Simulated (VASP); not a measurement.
Runs of VASP 6.6.1 on RhO2. It takes space group Fm-3m (No. 225, cubic). The conventional cell has a = 4.794 Å, b = 4.794 Å, c = 4.794 Å, α = 90.00°, β = 90.00°, γ = 90.00°. Around Rh (site symmetry m-3m) lie 8 O at 2.08 Å. O (site symmetry -43m) is surrounded by 4 Rh at 2.08 Å. The cell comes from a database or a generator and needn't be the stable form of this composition.

| task | spin | cell | cutoff (eV) | pressure (GPa) | relaxed volume (Å³/atom) |
| --- | --- | --- | --- | --- | --- |
| relaxation of cell and atoms | SOC, no magnetisation | relaxed | 600 | -0.1 | 9.88 |
| relaxation of cell and atoms | off | relaxed | 600 | -0.1 | (a) |
| band structure | SOC, no magnetisation | as given | 520 | 22.0 | - |
| band structure | off | as given | 520 | 21.7 | - |

Alike in all rows: level PBE; potentials or basis VASP PAW PBE potentials, release 64 (Rh_pv, O); k mesh 7 × 7 × 7; smearing fermi-dirac 0.05 eV.

**Question.** Fill in the values left out.

**Answer.** (a) 9.86.

Caveats: an odd number of electrons without spin polarisation forces a metal (some runs); a magnetic or distorted state may lie lower (some runs).

Wall-clock times with 3 atoms in the input: PBE cell relaxation, 20 s; PBE band structure, 28 s; PBE cell relaxation with spin-orbit coupling, 1.8 min; PBE band structure with spin-orbit coupling, 2.9 min. They ran on one MPI rank of Intel Xeon 6975P-C (Granite Rapids). This isn't a like-for-like benchmark. The hosts were shared with other jobs.
